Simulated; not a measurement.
Theory: DFT PBE, scalar-relativistic, plane waves, PAW. All cells share a 420 eV cutoff and Γ-centred k meshes spaced about 0.3 Å⁻¹ or finer (0.25 for metals, 2π included). No spin polarisation in the final relaxations.

Temperature and zero-point effects are left out. All come from trial cells, and lower structures may exist.

Question: Order these relaxed structures of BaHgI4 by energy, lowest first, with the energy over the lowest of them.
A.

```cif
data_structure
_symmetry_space_group_name_H-M 'C2/m'
_symmetry_Int_Tables_number 12
_cell_length_a 8.5979
_cell_length_b 9.1154
_cell_length_c 8.1321
_cell_angle_alpha 90.000
_cell_angle_beta 99.267
_cell_angle_gamma 90.000
_cell_volume 629.02
loop_
_atom_site_label
_atom_site_type_symbol
_atom_site_symmetry_multiplicity
_atom_site_Wyckoff_symbol
_atom_site_fract_x
_atom_site_fract_y
_atom_site_fract_z
_atom_site_occupancy
Ba1 Ba 2 d 0.50000 0.00000 0.50000 1
Hg1 Hg 2 c 0.00000 0.00000 0.50000 1
I1 I 8 j 0.68676 0.71189 0.72819 1
```

B.

```cif
data_structure
_symmetry_space_group_name_H-M 'Fmmm'
_symmetry_Int_Tables_number 69
_cell_length_a 9.7364
_cell_length_b 9.7930
_cell_length_c 12.3923
_cell_angle_alpha 90.000
_cell_angle_beta 90.000
_cell_angle_gamma 90.000
_cell_volume 1181.59
loop_
_atom_site_label
_atom_site_type_symbol
_atom_site_symmetry_multiplicity
_atom_site_Wyckoff_symbol
_atom_site_fract_x
_atom_site_fract_y
_atom_site_fract_z
_atom_site_occupancy
Ba1 Ba 4 a 0.00000 0.00000 0.00000 1
Hg1 Hg 4 b 0.50000 0.00000 0.00000 1
I1 I 8 i 0.50000 0.00000 0.21807 1
I2 I 8 e 0.75000 0.25000 0.00000 1
```

C.

```cif
data_structure
_symmetry_space_group_name_H-M 'P-3m1'
_symmetry_Int_Tables_number 164
_cell_length_a 4.7183
_cell_length_b 4.7183
_cell_length_c 15.5506
_cell_angle_alpha 90.000
_cell_angle_beta 90.000
_cell_angle_gamma 120.000
_cell_volume 299.82
loop_
_atom_site_label
_atom_site_type_symbol
_atom_site_symmetry_multiplicity
_atom_site_Wyckoff_symbol
_atom_site_fract_x
_atom_site_fract_y
_atom_site_fract_z
_atom_site_occupancy
Ba1 Ba 1 b 0.00000 0.00000 0.50000 1
Hg1 Hg 1 a 0.00000 0.00000 0.00000 1
I1 I 2 d 0.66667 0.33333 0.89775 1
I2 I 2 d 0.66667 0.33333 0.36808 1
```

D.

```cif
data_structure
_symmetry_space_group_name_H-M 'P2/m'
_symmetry_Int_Tables_number 10
_cell_length_a 7.7868
_cell_length_b 4.7244
_cell_length_c 8.2807
_cell_angle_alpha 90.000
_cell_angle_beta 90.877
_cell_angle_gamma 90.000
_cell_volume 304.59
loop_
_atom_site_label
_atom_site_type_symbol
_atom_site_symmetry_multiplicity
_atom_site_Wyckoff_symbol
_atom_site_fract_x
_atom_site_fract_y
_atom_site_fract_z
_atom_site_occupancy
Ba1 Ba 1 f 0.00000 0.50000 0.50000 1
Hg1 Hg 1 a 0.00000 0.00000 0.00000 1
I1 I 2 m 0.23891 0.00000 0.30110 1
I2 I 2 n 0.77707 0.50000 0.13489 1
```

Answer: D (0 meV/atom), C (12 meV/atom), B (42 meV/atom), A (70 meV/atom). Forms: D P2/m; C P-3m1; B Fmmm; A C2/m. Counting I atoms around Ba and Hg (those within 1.25 times the shortest such distance or 1.15 times the sum of covalent radii; a plus sign parts nearer from farther groups): D has Ba 6, Hg 6; C has Ba 6, Hg 6; B has Ba 6, Hg 2; A has Ba 4+4, Hg 4.

Weakly bound directions are ill-defined at this level, which has no dispersion term (P2/m, P-3m1, C2/m), and this can change margins and order among such cells. These runs have no spin–orbit coupling, which can matter for Hg and I. With atoms moved at random, P2/m (by 49 meV/atom) fell into a lower structure. Without a clear test, and held by symmetry: P-3m1, Fmmm and C2/m. Some candidate types were left out of the draw beforehand, so a known form may be missing.

Run times: 8 of the runs behind this (inputs of 6 atoms; 1 unconverged or failed) lasted 18 s to 7.4 min of wall time each (median 2.5 min), on one thread of Arm Neoverse V1. Launch command: `dft run input.yaml --threads 1 --pin off --max-ram 2560MiB --backend cpu --events-out ev --progress --plain --runs-dir out`. The hosts were shared, so the times are rough. The program was a development build.
